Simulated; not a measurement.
CrF2:

```
CELL_PARAMETERS angstrom
2.68209 -1.64417 0.00000
2.68209 1.64417 0.00000
-0.00264 0.00000 3.78231
ATOMIC_POSITIONS crystal
Cr 0.00000 0.00000 0.00000
F 0.68790 0.68790 0.28890
F 0.31210 0.31210 0.71110
```

The cell comes from a database or a generator and needn't be the stable form of this composition.

Base run:

* Program: an electronic-structure code
* Functional: PBE
* Potentials or basis: built-in PAW
* Cutoff: 420 eV
* Density cutoff: 1680 eV
* k mesh: 7 × 7 × 5
* Occupations: gaussian, width 0.05 eV
* Spin: collinear spin, ferromagnetic start
* Starting moments: [3.0, 0.0, 0.0] μB
* Hubbard terms: Cr d U = 2 eV

Its results: band gap on the k mesh 0.96 eV, indirect (least direct gap 1.29 eV); pressure 9.2 GPa; net moment 4.00 μB per cell; site moments Cr +3.13; F +0.03 μB; largest force 1.399 eV/Å.

Task: The run is repeated on the same cell with these changes: functional from PBE to PBEsol. What comes out?

Result: Band gap on the k mesh 0.77 eV, indirect (least direct gap 1.11 eV); pressure 3.2 GPa; net moment 4.00 μB per cell; site moments Cr +3.12; F +0.03 μB; largest force 1.511 eV/Å.

PBEsol binds more tightly than PBE, so the same cell stands under less pressure.

Caveats: the magnetic or orbital state may not be the lowest; odd divisions of the mesh miss points on the zone boundary, where band edges often lie, so the gap on the mesh can be too wide; a cell with one magnetic atom can't hold antiferromagnetic order, which such compounds often take; forces of over 1 eV/Å show positions far from the minimum, so gaps and moduli don't describe the material at rest; the PAW data sets come from PBE, with cores solved anew for the run's functional, which leaves a small shift of forces and pressure (some runs).

A k mesh can miss the band edges.

Not every run made on this cell is shown here.

Wall time of the runs with 3 atoms in the input: PBEsol+U single point, 9 s; PBE+U single point, 11 s. They ran on 2 threads of Arm Neoverse N1. Launch command: `dft run input.yaml --threads 2 --pin off --max-ram 5632MiB --backend cpu --events-out ev --progress --plain --runs-dir out`. Each time covers all that its run computed. The hosts were shared, and the program was a development build.
